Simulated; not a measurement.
**Rb2SnBr6, settings compared**

The command:

```bash
dft run input.yaml --threads 1 --pin off --max-ram 2560MiB --backend cpu --events-out ev --progress --plain --runs-dir out
```

The input file (plane waves):

```yaml
crystal:
  lattice:
    - [0.0, 5.380237, 5.380237]
    - [5.380237, 0.0, 5.380237]
    - [5.380237, 5.380237, 0.0]
  atoms:
    - { symbol: Sn, position: [0.0, 0.0, 0.0] }
    - { symbol: Rb, position: [0.25, 0.25, 0.25] }
    - { symbol: Rb, position: [0.75, 0.75, 0.75] }
    - { symbol: Br, position: [0.755, 0.245, 0.245] }
    - { symbol: Br, position: [0.245, 0.755, 0.245] }
    - { symbol: Br, position: [0.245, 0.755, 0.755] }
    - { symbol: Br, position: [0.755, 0.245, 0.755] }
    - { symbol: Br, position: [0.245, 0.245, 0.755] }
    - { symbol: Br, position: [0.755, 0.755, 0.245] }
  symmetry: { tolerance: 0.0003 }
kpoints:
  mp_grid: { grid: [3, 3, 3], shift: [0, 0, 0] }
magnetization:
  spin_polarized: false
scf:
  occupations: { method: gaussian, width: 0.0234 }
hamiltonian:
  pseudopotentials: { kind: paw }
  xc: r2scan
basis:
  ecutwfc: 500
output:
  forces: true
  stress: true
  eigenvalues: true
```

Origin of the cell: a known structure type with other elements, at an estimated volume, so it need not be a known compound.

Output of this run (shortened):

```
Pseudopotentials: kind: paw
Pseudopotential: Sn, paw, valence charge 14, recommended cutoff 500 eV (meta_gga), Sn.paw
Pseudopotential: Rb, paw, valence charge 9, recommended cutoff 500 eV (meta_gga), Rb.paw
Pseudopotential: Br, paw, valence charge 7, recommended cutoff 500 eV (meta_gga), Br.paw
Functional definition: r2SCAN
  exchange = r2scan_x(k0 = k0, k1 = k1, a1 = a1)
  correlation = r2scan_c
Crystal: 9 atoms, lattice volume = 311.483 Å³
Basis set: ecut = 500 eV, 7823 PW (Γ), exchange–correlation on 240×240×240 points (64 copies of the dense FFT grid, shifted against one another)
Bands: 46, of which v1, the nominal top of the filled ones, is band 37 counted from 1 (36 counted from 0)
Symmetry: 48 space group operations
[… 11 lines left out …]
Initial density: superposition of atomic densities (neutral atoms: chi_scale 0, normalization atom), corrected by the library's trained network
Functional: x = r2scan, c = r2scan; τ floored in thin density (d = 2e-4 eV/Å³)
SCF iter   1: F=—  HF=-29364.291463 eV  Δρ=3.55e-3  dr2=5.48e-2  dr2_τ=2.23e-2  defer=1
SCF iter   2: F=—  HF=-29364.337347 eV  Δρ=1.66e-3  dr2=6.11e-3  dr2_τ=3.86e-4  defer=8
SCF iter   3: F=—  HF=-29364.338678 eV  Δρ=5.33e-4  dr2=6.20e-4  dr2_τ=4.44e-5  defer=4
SCF iter   4: F=—  HF=-29364.338793 eV  Δρ=6.66e-5  dr2=1.20e-5  dr2_τ=1.14e-6  defer=4
SCF iter   5: F=—  HF=-29364.339037 eV  Δρ=1.38e-5  dr2=5.61e-7  dr2_τ=3.25e-8  defer=4
SCF iter   6: F=-29364.339037 eV  HF=-29364.339037 eV  Δρ=2.90e-6  dr2=3.89e-8  dr2_τ=2.12e-9
SCF 1 converged in 6 iterations: F = -29364.339037 eV  dr2 = 3.89e-8
SCF converged after 6 iterations
Free energy (F): -29364.339037 eV
Harris-Foulkes:  -29364.339037 eV  (|F-HF|=2.01e-8)
Internal energy: -29364.339037 eV  (E = F + TS)
E sigma→0 (E₀):  -29364.339037 eV
Fermi energy:    2.877593 eV
--- Per-component energies (eV) ---
  E_band       = -501.390503
  E_kinetic    = 1375.802404
  E_local      = -4165.615014  (includes V_loc(G=0)·N_el)
  E_nonlocal   = 732.929768
  E_hartree    = 1551.592471
  E_xc         = -2126.220139
  E_vxc        = -1090.708686  (∫ρ·V_xc dr)
  E_paw        = -23057.971104  (= ΣΔE_a)
  E_vpaw       = -514.732013  (= ΣTr[D̂ρ^β])
  E_aug_tail   = -0.000002  (compensation charges beyond the density's cutoff)
  E_vtau       = 57.754476  (kinetic-family band-sum trace: ∫τ·v_τ [+ j·A + Jᵃ·Aᵃ] dr)
  E_ewald      = -3674.349725
  E_core_change = -0.507697  (= ΣΔE_core)
  E_smearing   = -0.000000  (= −TS)
  Σ components = -29364.339037   (vs F -29364.339037, Δ=0.00e0)
--- Forces (eV/Å), atoms counted from 1 ---
  atom   1  Sn    -0.000000     0.000000     0.000000
  atom   2  Rb     0.000000    -0.000000     0.000000
[… 2 lines left out …]
  atom   5  Br     0.000000    -0.143560     0.000000
  atom   6  Br     0.143560     0.000000     0.000000
  atom   7  Br    -0.000000     0.143560    -0.000000
  atom   8  Br    -0.000000     0.000000    -0.143560
  atom   9  Br     0.000000    -0.000000     0.143560
  max |Σ_I F_I| component: 8.33e-17 eV/Å
--- Stress (GPa, compression-positive) ---
       -0.308435       0.000000       0.000000
       -0.000000      -0.308435      -0.000000
       -0.000000       0.000000      -0.308435
  P = ⅓ Tr σ = -0.3084 GPa (-3.084 kbar)
```

The same input was run again with these changes:

1. `kpoints.mp_grid.grid` [3, 3, 3] → [2, 2, 2]
2. `scf.algorithm` default → direct_min
3. `basis.ecutrho_ratio` default → 6; `scf.eigensolver.kind` default → davidson
4. `scf.max_iter` default → 2

| run | end | SCF iterations | P (GPa) | max force component (eV/Å) | moment (μB) | ΔE(σ→0) (meV/atom) |
| --- | --- | --- | --- | --- | --- | --- |
| base | converged | 6 | -0.31 | 0.144 | – | 0 |
| 1 | converged | 6 | -0.18 | 0.179 | – | 8.78 |
| 2 | converged | 6 | -0.31 | 0.144 | – | 0.00 |
| 3 | converged | 6 | -0.31 | 0.144 | – | -0.01 |
| 4 | SCF not converged | 2 | – | – | – | – |

Energies are compared only where functional, datasets, charge and starting cell are the same.

Not properties of the system: run 1 (too coarse or loose: `kpoints.mp_grid.grid` = [2, 2, 2]).

The base run took 12 s on 1 thread of Arm Neoverse V1, on a shared host, peak memory 1.4 GiB, from the program's own first density.
